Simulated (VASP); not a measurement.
GeSe (strained rocksalt): a r²SCAN single-point calculation in VASP

INCAR

```
ISIF = 2
IBRION = -1
LREAL = .FALSE.
ENCUT = 520
LASPH = .TRUE.
NSW = 0
LCHARG = .FALSE.
ALGO = Normal
LWAVE = .FALSE.
PREC = Accurate
METAGGA = R2SCAN
NBANDS = 17
ISMEAR = -1
SIGMA = 0.02
EDIFF = 1E-7
NELM = 120
```

KPOINTS

```
KPOINTS created by Atomic Simulation Environment
0
Gamma
8 8 8
0 0 0
```

KPOINTS_OPT

```
special points
6
Reciprocal
0.0000000000 0.0000000000 0.0000000000 1
0.5000000000 0.0000000000 0.5000000000 1
0.6250000000 0.2500000000 0.6250000000 1
0.3750000000 0.3750000000 0.7500000000 1
0.5000000000 0.5000000000 0.5000000000 1
0.5000000000 0.2500000000 0.7500000000 1
```

POSCAR

```
Ge Se
 1.0000000000000000
     0.0000000000000000    2.8671083763000000    2.8671083763000000
     2.8671083763000000    0.0000000000000000    2.8671083763000000
     2.8671083763000000    2.8671083763000000    0.0000000000000000
 Ge  Se
   1   1
Cartesian
  0.0000000000000000  0.0000000000000000  0.0000000000000000
  2.8671083763000000  2.8671083763000000  2.8671083763000000
```

VASP ran with the recommended PBE PAW datasets (20 valence electrons in the cell).

Command

```
mpirun -np 1 vasp_std
```

From OUTCAR

```
k-points           NKPTS =     29   k-points in BZ     NKDIM =     29   number of bands    NBANDS=     17

   NELECT =      20.0000    total number of electrons

   dimension x,y,z NGX =    30 NGY =   30 NGZ =   30
   dimension x,y,z NGXF=    60 NGYF=   60 NGZF=   60

  energy-cutoff  :      520.00
  volume of cell :       47.14
      direct lattice vectors                 reciprocal lattice vectors
     0.000000000  2.867108376  2.867108376    -0.174391734  0.174391734  0.174391734
     2.867108376  0.000000000  2.867108376     0.174391734 -0.174391734  0.174391734
     2.867108376  2.867108376  0.000000000     0.174391734  0.174391734 -0.174391734

 k-points in reciprocal lattice and weights: KPOINTS created by Atomic Simulation Env
   0.00000000  0.00000000  0.00000000       0.002
   0.12500000  0.00000000  0.00000000       0.016
   0.25000000  0.00000000  0.00000000       0.016
   0.37500000  0.00000000  0.00000000       0.016
   0.50000000  0.00000000  0.00000000       0.008
   0.12500000  0.12500000  0.00000000       0.012
   0.25000000  0.12500000  0.00000000       0.047
   0.37500000  0.12500000  0.00000000       0.047
   ...

 E-fermi :   4.6148

 k-point     1 :       0.0000    0.0000    0.0000
  band No.  band energies     occupation
      1     -21.4975      2.00000
      2     -21.4975      2.00000
      3     -21.4927      2.00000
      4     -21.4927      2.00000
      5     -21.4927      2.00000
      6     -10.6438      2.00000
      7      -1.3525      2.00000
      8       2.0764      2.00000
      9       2.0764      2.00000
     10       2.0764      2.00000
     11       8.5284      0.00000
     12       8.5284      0.00000
     13       8.5284      0.00000
     14      11.0075      0.00000
     15      11.0075      0.00000
     16      11.0075      0.00000
     17      13.2138      0.00000

 k-point     2 :       0.1250    0.0000    0.0000
  band No.  band energies     occupation
      1     -21.4978      2.00000
      2     -21.4978      2.00000
      3     -21.4926      2.00000
      4     -21.4923      2.00000
      5     -21.4923      2.00000
      6     -10.4967      2.00000
      7      -2.0377      2.00000
      8       2.0937      2.00000
      9       2.0938      2.00000
     10       2.5381      2.00000
     11       7.7816      0.00000
     12       7.7816      0.00000
     13       7.8361      0.00000
     14      10.9996      0.00000
     15      11.4108      0.00000
     16      11.4108      0.00000
     17      14.3445      0.00000

 k-point     3 :       0.2500    0.0000    0.0000
  band No.  band energies     occupation
      1     -21.4985      2.00000
      2     -21.4985      2.00000
      3     -21.4923      2.00000
      4     -21.4911      2.00000
      5     -21.4910      2.00000
      6     -10.0879      2.00000
      7      -3.3688      2.00000
      8       2.1627      2.00000
      9       2.1628      2.00000
     10       3.2859      2.00000
     11       6.5368      0.00000
     12       6.5368      0.00000
     13       6.6002      0.00000
     14      11.4872      0.00000
     15      12.5439      0.00000
     16      12.5439      0.00000
     17      16.7811      0.00000

 k-point     4 :       0.3750    0.0000    0.0000
  band No.  band energies     occupation
      1     -21.4994      2.00000
      2     -21.4993      2.00000
      3     -21.4920      2.00000
      4     -21.4897      2.00000
      5     -21.4897      2.00000
      6      -9.5558      2.00000
      7      -4.5924      2.00000
      8       2.2856      2.00000
      9       2.2856      2.00000
     10       3.9325      2.00000
     11       5.4882      0.00000
     12       5.5677      0.00000
     13       5.5677      0.00000
     14      12.8081      0.00000
     15      14.3150      0.00000
     16      14.3150      0.00000
     17      17.0767      0.00000

 k-point     5 :       0.5000    0.0000    0.0000
  band No.  band energies     occupation
      1     -21.4997      2.00000
      2     -21.4997      2.00000
      3     -21.4918      2.00000
      4     -21.4892      2.00000
      5     -21.4892      2.00000
      6      -9.2683      2.00000
      7      -5.1286      2.00000
      8       2.3613      2.00000
      9       2.3613      2.00000
     10       4.5182      1.98416
     11       4.7114      0.01584
     12       5.1929      0.00000
     13       5.1929      0.00000
     14      14.3010      0.00000
     15      15.5410      0.00000
     16      16.3216      0.00000
     17      16.3216      0.00000

 k-point     6 :       0.1250    0.1250    0.0000
  band No.  band energies     occupation
      1     -21.4985      2.00000
      2     -21.4972      2.00000
      3     -21.4930      2.00000
      4     -21.4919      2.00000
      5     -21.4919      2.00000
      6     -10.4488      2.00000
      7      -2.1084      2.00000
      8       1.7518      2.00000
      9       1.7518      2.00000
     10       3.1852      2.00000
     11       6.3712      0.00000
     12       8.6020      0.00000
     13       8.6021      0.00000
     14      10.1380      0.00000
     15      12.0357      0.00000
     16      12.0357      0.00000
     17      13.4485      0.00000

 k-point     7 :       0.2500    0.1250    0.0000
  band No.  band energies     occupation
      1     -21.4996      2.00000
      2     -21.4973      2.00000
      3     -21.4929      2.00000
      4     -21.4910      2.00000
      5     -21.4908      2.00000
      6     -10.1299      2.00000
      7      -3.0083      2.00000
      8       1.5504      2.00000
      9       1.6709      2.00000
     10       3.4581      2.00000
     11       5.6095      0.00000
     12       8.0278      0.00000
     13       8.0843      0.00000
     14      10.0710      0.00000
     15      13.0304      0.00000
     16      13.2306      0.00000
     17      14.8167      0.00000

 k-point     8 :       0.3750    0.1250    0.0000
  band No.  band energies     occupation
      1     -21.5004      2.00000
      2     -21.4981      2.00000
      3     -21.4923      2.00000
      4     -21.4902      2.00000
      5     -21.4895      2.00000
      6      -9.6350      2.00000
      7      -4.1557      2.00000
      8       1.5760      2.00000
      9       1.6727      2.00000
     10       2.9978      2.00000
     11       5.8569      0.00000
     12       6.9370      0.00000
     13       7.2027      0.00000
     14      10.9696      0.00000
     15      14.4407      0.00000
     16      14.9811      0.00000
     17      16.8786      0.00000

 k-point     9 :       0.5000    0.1250    0.0000
  band No.  band energies     occupation
      1     -21.5006      2.00000
      2     -21.4990      2.00000
      3     -21.4916      2.00000
      4     -21.4896      2.00000
      5     -21.4889      2.00000
      6      -9.2363      2.00000
      7      -4.9165      2.00000
      8       1.3322      2.00000
      9       1.8468      2.00000
     10       3.0661      2.00000
     11       5.8480      0.00000
     12       5.9987      0.00000
     13       6.9653      0.00000
     14      12.6796      0.00000
     15      15.1078      0.00000
     16      16.3962      0.00000
     17      16.4602      0.00000

 k-point    10 :      -0.3750    0.1250    0.0000
  band No.  band energies     occupation
      1     -21.4999      2.00000
      2     -21.4994      2.00000
      3     -21.4916      2.00000
      4     -21.4895      2.00000
      5     -21.4895      2.00000
      6      -9.3305      2.00000
      7      -4.7674      2.00000
      8       0.9938      2.00000
      9       2.2678      2.00000
     10       3.6461      2.00000
     11       5.3238      0.00000
     12       5.4516      0.00000
     13       7.5671      0.00000
     14      12.8879      0.00000
     15      14.2026      0.00000
     16      15.1623      0.00000
     17      17.0595      0.00000

 k-point    11 :      -0.2500    0.1250    0.0000
  band No.  band energies     occupation
      1     -21.4991      2.00000
      2     -21.4988      2.00000
      3     -21.4920      2.00000
      4     -21.4907      2.00000
      5     -21.4901      2.00000
      6      -9.8073      2.00000
      7      -3.8536      2.00000
      8       0.9850      2.00000
      9       2.5426      2.00000
     10       3.9923      2.00000
     11       5.3086      0.00000
     12       5.5646      0.00000
     13       8.2973      0.00000
     14      11.5186      0.00000
     15      12.5202      0.00000
     16      14.8743      0.00000
     17      15.5598      0.00000

 ...

  Total       -0.9768932     -0.9768932     -0.9768932     -0.0000000     -0.0000000      0.0000000
  in kB      -33.2043779    -33.2043779    -33.2043779     -0.0000000     -0.0000000      0.0000000
  external PRESSURE =     -33.2043779 kB  Pullay stress =       0.0000000 kB

 POSITION                                       TOTAL-FORCE (eV/Angst)
 -----------------------------------------------------------------------------------
      0.00000      0.00000      0.00000         0.000000      0.000000      0.000000
      2.86711      2.86711      2.86711        -0.000000     -0.000000      0.000000
 -----------------------------------------------------------------------------------
    total drift:                               -0.000000      0.000000      0.000000

  FREE ENERGIE OF THE ION-ELECTRON SYSTEM (eV)
  ---------------------------------------------------
  free  energy   TOTEN  =       -28.4292755590 eV

  energy  without entropy=      -28.4292466781  energy(sigma->0) =      -28.42926112
```

The gap between bands v and c is 0.19 eV, the least direct gap is 0.19 eV and the pressure is -3.3 GPa.

Band v is the last that the valence electrons fill when counted band by band, and c is the next.

The run took about 48 s on one core of a shared host (Intel Xeon 6975P-C) and held 0.18 GiB at most.
